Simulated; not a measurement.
A decomposition energy, worked out: Mo3W2

Method: DFT PBE, scalar-relativistic, plane waves, PAW. All cells share a 420 eV cutoff and Γ-centred k meshes spaced at most about 0.3 Å⁻¹ (about 0.25 or finer for metals, 2π included). No spin polarisation.

Formation energies are uncorrected and refer to the elements' standard structures at the same level.

Temperature and zero-point effects are left out. These runs have no spin–orbit coupling, which can matter for W.

A trial structure of Mo3W2 (reached from: Mo and W ordered on fcc sites; relaxed: space group R-3m (No. 166), a = 3.003 Å, c = 31.430 Å) has a formation energy of 0.387 eV/atom. At its composition the lowest mixture among the elements and 1 reference phase computed alike (others may be missing) consists of these:

```
     phase             source  ΔE_f (eV/atom)
Mo (solid)            element           0.000
MoW (Cmmm)  Materials Project          -0.002
```

Q: Write the balanced decomposition and find its energy per atom, per formula unit and per mole of formula units.

A: Balancing Mo and W gives Mo3W2 → Mo + 2 MoW. The left side holds 5 atoms, and the products take 1/5 (Mo) and 4/5 (MoW) of them. The mixture therefore lies at 1/5 × (0.000) + 4/5 × (-0.002) = -0.002 eV/atom. The reaction energy is -0.002 − (0.387) = -0.389 eV/atom. Times 5 atoms that is -1.945 eV per Mo3W2, and times 96.485 it is -188 kJ per mole of Mo3W2. Decomposition is downhill, so the trial structure is unstable against this mixture.
